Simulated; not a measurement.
## Two states of CoPdCl4

```
Pd Co Cl
1.0
     3.77548   -0.02644    0.00450
    -0.02318    3.32615   -0.01371
     0.01299   -0.04515   11.09641
Pd Co Cl
1 1 4
Direct
  0.02664 0.48090 0.00468
  0.51841 0.98111 0.49753
  0.18454 0.01176 0.13460
  0.33951 0.50620 0.63440
  0.66095 0.49808 0.37084
  0.83923 0.01210 0.86745
```

Single point with PBE. Cutoff 420 eV, PAW datasets, 5×5×2 (shifted by 0, 0.5, 0 steps) k mesh, fermi-dirac filling (width 0.1 eV).

State A: no moments (no spin polarisation). State B: Co2 up (collinear spin).

Q: Compare the two self-consistent states.

A: State B is lower by 61.4 meV an atom at zero smearing; in free energy at this smearing B lies -52.5 meV an atom from A.

| state | free energy (meV/atom) | largest moment in a small sphere (μB) | net moment (μB/cell) | gap on mesh (eV) | pressure (GPa) | largest force (eV/Å) |
| --- | --- | --- | --- | --- | --- | --- |
| A | 52.5 | 0.00 | 0.00 | metal | -1.0 | 1.86 |
| B | 0.0 | 2.27 | 2.75 | 0.21 | 2.2 | 1.87 |

Origin: a cell with a point defect, so it need not be a known compound. Caveats: semilocal functionals often miss the gap of such magnets; the k mesh is coarse if the cell is a metal; atoms or cell far from equilibrium; the gap is not wide against the smearing; odd electron count without spin polarisation, so a magnetic state may lie lower.

Of two timed runs behind this (inputs of 6 atoms), the shorter needed 70 s of wall time and the longer 97 s, on one thread (processor not recorded). The program was a development build.
